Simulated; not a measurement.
**TiSi2Ni: relaxed-ion elastic tensor**

These are results of an electronic-structure code, DFT PBE, scalar-relativistic, plane waves, PAW, not measurements. Cutoff 420 eV, 10×8×8 k-points (Γ-centred), Fermi-Dirac smearing of 0.15 eV. No spin polarisation.

The cell, relaxed at this level:
```
Ti Si Ni
1.0
     3.81395    0.00000    0.00000
     0.00000    5.52081    0.00000
     0.00000    0.00000    4.98864
Ti Si Ni
2 4 2
Direct
  0.50000 0.08870 0.38606
  0.00000 0.91130 0.88606
  0.00000 0.77016 0.39475
  0.00000 0.34708 0.60343
  0.50000 0.65292 0.10343
  0.50000 0.22984 0.89475
  0.50000 0.60183 0.61576
  0.00000 0.39817 0.11576
```

It was reached by relaxing an invented guess, and it needn't be the stable form of this composition. In a metal, frequencies and elastic constants depend on the k mesh and the smearing, soft modes and shear constants most.

Q: Give the relaxed-ion elastic constants (GPa, Voigt order xx yy zz yz xz xy, on the Cartesian axes of the cell above).

A:
```
279.5 128.7 111.5   0.0   0.0   0.0
128.7 194.2  88.6   0.0   0.0   0.0
111.5  88.6 277.4   0.0   0.0   0.0
  0.0   0.0   0.0  60.8   0.0   0.0
  0.0   0.0   0.0   0.0  53.4   0.0
  0.0   0.0   0.0   0.0   0.0  93.8
```

Q: Is the crystal stable against homogeneous strain?

A: Yes: the least eigenvalue of the tensor is 53.4 GPa.

Q: And the moduli of a polycrystal (Hill averages)?

A: B = 153 GPa, G = 67 GPa, E = 176 GPa, ν = 0.31.

Cost: the PBE elastic-constant run behind this (8 atoms in its input) took 38 min of wall time on 4 threads of Arm Neoverse V1, with a peak memory of 1.5 GiB. Launch command: `dft run input.yaml --threads 4 --pin off --max-ram 8192MiB --backend cpu --events-out ev --progress --plain --runs-dir out`. The host was shared with other jobs. The program was a development build.
